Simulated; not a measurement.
Calculated 17O NMR of the central transition for CaAlSiHO₅ at a changed volume

Cell: an entry of the Crystallography Open Database (COD), relaxed with PBE at fixed cell and then changed (volume scaled by 0.95).

Space group P2_12_12_1 (No. 19); a = 5.5867, b = 6.9354, c = 8.3972 Å.

```
site  Wyckoff  site symmetry       x       y       z
  Ca       4a              1  0.0292  0.3629  0.6647
  Al       4a              1  0.7436  0.2609  0.9954
  Si       4a              1  0.5122  0.6202  0.8105
   H       4a              1  0.0197  0.5255  0.9933
 O17       4a              1  0.4895  0.4287  0.9295
 O21       4a              1  0.5739  0.7891  0.9334
 O25       4a              1  0.2657  0.6482  0.7111
 O29       4a              1  0.7433  0.6122  0.6933
 O33       4a              1  0.0047  0.3976  0.9349
```

One atom of each set is listed.

Level of theory: DFT, PBE, plane waves and PAW, scalar-relativistic, 420 eV cutoff, Γ-centred 4×3×3 k-points, Fermi–Dirac smearing 0.02 eV.

17O has I = 5/2 and Q = -25.58 mb (Pyykkö 2018); at 23.5 T its Larmor frequency is ν₀ = 135.7 MHz. Only the quadrupole interaction is simulated: positions count from each site's isotropic chemical shift, and J coupling is left out, as are shift anisotropy and dipolar coupling, which fast spinning averages.

Task: Give C_Q, η, the quadrupolar product P_Q = |C_Q|(1 + η²/3)^½, the second-order isotropic shift and the breadth of the pattern (fast magic-angle spinning) for each O site.

Result: 

```json
{"site": "O17", "first shell": "1 Si at 1.67 Å, 2 Al at 1.92–2.00 Å; also 1 Ca at 2.45 Å", "C_Q (MHz)": "-3.79", "η": "0.76", "P_Q (MHz)": "4.14", "δ_QIS (ppm)": "-5.58", "breadth (kHz)": "1.73"}
{"site": "O21", "first shell": "1 Si at 1.60 Å, 2 Ca at 2.28–2.42 Å; also 1 H at 1.46 Å", "C_Q (MHz)": "-3.01", "η": "0.24", "P_Q (MHz)": "3.04", "δ_QIS (ppm)": "-3.01", "breadth (kHz)": "0.929"}
{"site": "O25", "first shell": "1 Si at 1.62 Å, 1 Al at 1.90 Å, angle 123°; also 2 Ca at 2.41–2.45 Å", "C_Q (MHz)": "-3.65", "η": "0.24", "P_Q (MHz)": "3.68", "δ_QIS (ppm)": "-4.42", "breadth (kHz)": "1.36"}
{"site": "O29", "first shell": "1 Si at 1.62 Å, 1 Al at 1.88 Å, angle 123°; also 2 Ca at 2.37–2.46 Å", "C_Q (MHz)": "-3.52", "η": "0.44", "P_Q (MHz)": "3.63", "δ_QIS (ppm)": "-4.30", "breadth (kHz)": "1.35"}
{"site": "O33", "first shell": "1 H at 1.02 Å, 2 Al at 1.81–1.83 Å; also 2 Ca at 2.29–3.34 Å", "C_Q (MHz)": "-4.53", "η": "0.63", "P_Q (MHz)": "4.82", "δ_QIS (ppm)": "-7.56", "breadth (kHz)": "2.37"}
```

δ_QIS = −(ν_Q²/30ν₀²)[I(I+1) − 3/4](1 + η²/3) × 10⁶ ppm with ν_Q = 3|C_Q|/[2I(2I−1)]; it falls as 1/B₀² in ppm, and the breadth as 1/B₀ in kHz.

At O21 V_zz points along its shortest bond, to Si (within 2°). At O33 V_zz points along its shortest bond, to H (within 10°).

At this changed cell the PBE pressure is 15 GPa. The atoms aren't relaxed in the changed cell (largest force 0.8 eV/Å).

Hardware: 1 thread of Arm Neoverse V1 (aarch64; 8 cores open to the job, memory cap 3.0 GiB, no GPU), a shared host with a load of 0.4 a core. Wall time 1.8 min, CPU time 1.8 min, peak memory 0.78 GiB.
